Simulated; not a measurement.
# Mg3SnO4: from a guess to a relaxed structure

The calculation used DFT PBE, scalar-relativistic, plane waves, PAW. Cutoff 420 eV, Gaussian smearing, Γ-centred meshes. Cell and atoms relax first on a coarse mesh, the cell is then made exact in the group found at 0.06 to 0.08 Å, and last on a converged mesh; the steps can't lower the symmetry of their start. No spin polarisation.

Recipe of this trial structure of Mg3SnO4: species swapped into a database cell of InGa3N4 (P3m1, No. 156), with Sn on the In sites, Mg on the Ga sites and O on the N sites. Its size is a rough estimate.

```cif
data_structure
_symmetry_space_group_name_H-M 'P 1'
_symmetry_Int_Tables_number 1
_cell_length_a 3.2415
_cell_length_b 3.2415
_cell_length_c 10.6152
_cell_angle_alpha 90.000
_cell_angle_beta 90.000
_cell_angle_gamma 120.000
_cell_volume 96.59
loop_
_atom_site_label
_atom_site_type_symbol
_atom_site_fract_x
_atom_site_fract_y
_atom_site_fract_z
_atom_site_occupancy
Mg1 Mg 0.66667 0.33333 0.25949 1
Mg2 Mg 0.66667 0.33333 0.73801 1
Mg3 Mg 0.00000 0.00000 0.49822 1
Sn1 Sn 0.00000 0.00000 0.99853 1
O1 O 0.66667 0.33333 0.07996 1
O2 O 0.66667 0.33333 0.55597 1
O3 O 0.00000 0.00000 0.31644 1
O4 O 0.00000 0.00000 0.79518 1
```

Formation energies are uncorrected and refer to the elements' standard structures at the same level (O₂ as a molecule). The references include grey tin.

Task: Describe the relaxed structure.

Result: The symmetry stays P3m1 (No. 156). The volume per atom grows by 22.5 %, from 12.1 to 14.8 Å³. The shortest distance goes from 1.91 Å (Mg–O) to 2.01 Å (Mg–O). Conventional cell: a = 3.477 Å, c = 11.301 Å. Around Mg on its first site lie 5 O at 2.01–2.15 Å; Mg on its second site has 4 O at 2.01–2.09 Å; Mg on its third site has 3 O at 2.01 Å and 2 O at 2.13–2.19 Å; Sn has 3 O at 2.19 Å; O on its first site has 1 Mg at 2.11 Å and 3 Sn at 2.19 Å; 3 more sites not described.

```cif
data_structure
_symmetry_space_group_name_H-M 'P 1'
_symmetry_Int_Tables_number 1
_cell_length_a 3.4768
_cell_length_b 3.4768
_cell_length_c 11.3013
_cell_angle_alpha 90.000
_cell_angle_beta 90.000
_cell_angle_gamma 120.000
_cell_volume 118.31
loop_
_atom_site_label
_atom_site_type_symbol
_atom_site_fract_x
_atom_site_fract_y
_atom_site_fract_z
_atom_site_occupancy
Mg1 Mg 0.66667 0.33333 0.31944 1
Mg2 Mg 0.66667 0.33333 0.69490 1
Mg3 Mg 0.00000 0.00000 0.50815 1
Sn1 Sn 0.00000 0.00000 0.05435 1
O1 O 0.66667 0.33333 0.13276 1
O2 O 0.66667 0.33333 0.51000 1
O3 O 0.00000 0.00000 0.31983 1
O4 O 0.00000 0.00000 0.70237 1
```

Task: Give its energy and gap.

Result: The energy over the elements is −2.153 eV/atom and the gap on the 12×12×4 mesh of the 8-atom cell is 1.50 eV.

The last run used Gaussian smearing of 0.02 eV. No dispersion correction is applied, so the spacing and binding between layers, chains or molecules are poorly described. Kohn–Sham gaps at this level usually fall short of measured ones. A later test with randomly moved atoms ended 4 meV/atom lower, in Cm at a loose tolerance, which is no clear verdict on its stability. Another cell of the same search, in P4/nmm, lies 59 meV/atom lower, so this cell isn't the stable form at this level.

Timing: 4 of the runs behind this (PBE cell relaxation; inputs of 8 to 16 atoms) took 11 s to 5.5 min of wall time each, on one thread of Intel Xeon Gold 6455B (Sapphire Rapids). Launch command: `dft run input.yaml --threads 1 --pin off --max-ram 2560MiB --backend cpu --events-out ev --progress --plain --runs-dir out`. The hosts were shared, so the times are rough. The program was a development build.
